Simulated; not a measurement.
Polymorphs of ZrSb3

Level of theory: DFT PBE, scalar-relativistic, plane waves, PAW. All cells share a 420 eV cutoff and Γ-centred k meshes spaced at most about 0.3 Å⁻¹ (about 0.25 or finer for metals, 2π included). No spin polarisation.

Formation energies are uncorrected and refer to the elements' standard structures at the same level.

These are static total energies at zero pressure. Only the structures computed here compete, so a lower one can exist. Spin–orbit coupling, which can matter for Sb, is left out.

Invented guesses were relaxed alike, and ends that match in structure were merged. ΔE counts from the first row. Coordination counts Sb atoms around Zr (those within 1.25 times the shortest such distance or 1.15 times the sum of covalent radii; a plus sign parts nearer from farther groups). The ends were matched against large subsets of the Crystallography Open Database and the Materials Project, so a missing match doesn't prove that a structure is unreported.

| # | reached from | type and space group | atoms | Å³/atom | coordination | ΔE (meV/atom) | gap on mesh (eV) | in databases |
| --- | --- | --- | --- | --- | --- | --- | --- | --- |
| 1 | Na3As type (P6_3/mmc) | anti-Na3As, P6_3/mmc (No. 194) | 8 | 26.7 | Zr 5+6 | 0 | 0.00 | no match |
| 2 | Ti3Sb type (Pm-3n) | A15, Pm-3n (No. 223) | 8 | 24.9 | Zr 12 | 54 | 0.00 | no match |
| 3 | Ni3Sn (D0_19) type (P6_3/mmc) | Ni3Sn (D0_19), P6_3/mmc (No. 194) | 8 | 25.4 | Zr 12 | 106 | 0.00 | no match |
| 4 | Cu3Au (L1_2) type (Pm-3m) | Cu3Au (L1_2), Pm-3m (No. 221) | 4 | 25.4 | Zr 12 | 216 | 0.00 | no match |
| 5 | BiF3 (D0_3) type (Fm-3m) | BiF3 (D0_3), Fm-3m (No. 225) | 4 | 25.3 | Zr 8+6 | 254 | 0.00 | no match |

The lowest: Space group P6_3/mmc (No. 194), hexagonal, a = 5.062 Å, c = 9.642 Å. Zr is surrounded by 5 Sb at 2.92–3.08 Å and 6 Sb at 3.40 Å; Sb on a site of symmetry -6m2 is surrounded by 3 Zr at 2.92 Å and 6 Sb at 3.40 Å; Sb on a site of symmetry 3m is surrounded by 1 Zr at 3.08 Å, 7 Sb at 3.21–3.49 Å and 3 Zr at 3.40 Å. Its energy over the elements is −0.17 eV/atom. A negative formation energy is needed for stability but isn't enough: competing phases decide. An observed structure of this formula, if there is one, may be missing.

Space group P6_3/mmc (No. 194). a = 5.062 Å, b = 5.062 Å, c = 9.642 Å, α = 90.00°, β = 90.00°, γ = 120.00°
```json
{"atom": "Zr", "site": "2c", "symmetry": "-6m2", "x": "0.3333", "y": "0.6667", "z": "0.2500"}
{"atom": "Sb", "site": "2b", "symmetry": "-6m2", "x": "0.0000", "y": "0.0000", "z": "0.2500"}
{"atom": "Sb", "site": "4f", "symmetry": "3m.", "x": "0.3333", "y": "0.6667", "z": "0.5692"}
```

The second: Space group Pm-3n (No. 223), cubic, a = 5.838 Å. Zr has 12 Sb at 3.26 Å; Sb has 2 Sb at 2.92 Å, 4 Zr at 3.26 Å and 8 Sb at 3.57 Å. Counting Sb atoms around Zr, the first has Zr 5+6 and the second has Zr 12. The second holds Sb–Sb chains (shortest 2.92 Å); in the first the shortest Sb–Sb distance is 3.21 Å, near bonding range too. Cells relaxed within their symmetry can be saddle points. Some types were kept out of the candidates beforehand, so the set may lack a known form.
